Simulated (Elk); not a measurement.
A metal with nuclear charge 30.72 (Zn–Ga)

The nuclei carry fractional charges, and the cell as many electrons: an alchemical model of alloying.

Elk 11.2.3 (with local patches), all-electron APW+lo, PBE, scalar-relativistic bands, R·Kmax = 7.5, lmax = 8, energies extrapolated to zero smearing, Fermi–Dirac smearing of 0.054 eV, spheres of 2.60 bohr, meshes bcc 16×16×16, fcc 16×16×16, hcp 15×15×8; all structures at 18.82 Å³/atom, hcp at c/a = 1.62. For eight real non-magnetic metals such differences agreed with a second LAPW code within 2 meV/atom on the same meshes, but the meshes themselves leave up to 10 meV/atom. N(EF) comes from the interpolated density of states. The volume was set, not relaxed.

```csv
structure,"E − E(bcc, no spin) (meV/atom)","N(EF), interpolated DOS (states/eV/atom)"
bcc,0.0,0.39
fcc,-20.2,?
hcp,-9.7,?
```

**Question.** What belongs in the row "hcp", column "N(EF), interpolated DOS (states/eV/atom)"?

**Answer.** 0.40.

**Question.** What belongs in the row "fcc", column "N(EF), interpolated DOS (states/eV/atom)"?

**Answer.** 0.44.

Time and hardware: 3 timed runs behind this took 13 to 29 s of wall time each, on one thread of Arm Neoverse V1. Launch command: `OMP_NUM_THREADS=1 elk`. The hosts were shared with other jobs.
